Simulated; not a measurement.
All numbers below come from DFT PBE, scalar-relativistic, plane waves, PAW. Cutoff 420 eV, Γ-centred meshes of about 0.25 Å⁻¹ or finer for metals and 0.3 Å⁻¹ for insulators (2π included), Gaussian smearing. Collinear spin where magnetic atoms keep a moment.

Relaxed structures of Hf3TiO3, with energies over the first row. Coordination counts O atoms around Hf and Ti (those within 1.25 times the shortest such distance or 1.15 times the sum of covalent radii; a slash parts the counts of unlike sites).

| # | form | sites | V (Å³/atom) | coordination | ΔE (meV/atom) | moments |
| --- | --- | --- | --- | --- | --- | --- |
| 1 | P4mm | Hf 2c, 1b; Ti 1a; O 1a, 2c | 13.5 | Hf 3/4, Ti 5 | 0 | no moments |
| 2 | Pm-3m | Hf 3c; Ti 1a; O 3d | 12.9 | Hf 4, Ti 6 | 85 | no moments |
| 3 | P4/mmm | Hf 2e, 1c; Ti 1a; O 2f, 1d | 12.9 | Hf 4/6, Ti 4 | 127 | no moments |

A further structure, relaxed alike (no moments):

```yaml
crystal:
  lattice:
    - [3.10555, 0.00000, 0.00000]
    - [-1.55277, 2.68948, 0.00000]
    - [0.00000, 0.00000, 10.87653]
  atoms:
    - { symbol: Hf, position: [0.33333, 0.66667, 0.61715] }
    - { symbol: Hf, position: [0.66667, 0.33333, 0.34818] }
    - { symbol: Hf, position: [0.66667, 0.33333, 0.88919] }
    - { symbol: Ti, position: [0.33333, 0.66667, 0.13789] }
    - { symbol: O, position: [0.00000, 0.00000, 0.48568] }
    - { symbol: O, position: [0.00000, 0.00000, 0.01896] }
    - { symbol: O, position: [0.00000, 0.00000, 0.75294] }
```

Task: Where does it fall in the ranking, and at what energy?

Result: It falls between rows 1 and 2, 65 meV/atom above row 1, with space group P3m1 (No. 156) and 13.0 Å³/atom. Counting O atoms around Hf and Ti, this cell has Hf 3/6, Ti 3 and row 1 has Hf 3/4, Ti 5. Hf on its first site is surrounded by 6 O at 2.29–2.32 Å and 6 Hf at 3.11 Å; Hf on its second site is surrounded by 3 O at 2.33 Å, 3 Ti at 2.91 Å and 6 Hf at 3.11 Å; Ti has 3 O at 2.21 Å, 3 Hf at 2.91 Å, 6 Ti at 3.11 Å and 3 Hf at 3.25 Å; O on its first site is surrounded by 6 Hf at 2.29–2.33 Å; 3 more sites not described.

The k mesh leaves some 4 meV/atom of noise in the energy of each metallic cell. Spin–orbit coupling, which can matter for Hf, is left out. Trial moments fell under 0.15 μB along the way in P4mm, P3m1, Pm-3m and P4/mmm; another start might hold them. With atoms moved at random, row 1 came back. Row 2, row 3 and the further cell had no clear such test and can be saddle points.

Wall time of the runs, where recorded: PBE cell relaxation (8 runs, 7 atoms), 94 s to 12 min each on one thread; PBE phonon run, 11 min on 3 threads. They ran on Intel Xeon at 2.5 GHz (Skylake/Cascade Lake). Launch command of the longest: `dft run input.yaml --threads 1 --pin off --max-ram 2560MiB --backend cpu --events-out ev --progress --plain --runs-dir out`. The times give a sense of scale, and aren't a controlled comparison. The hosts were shared, and the program was a development build.
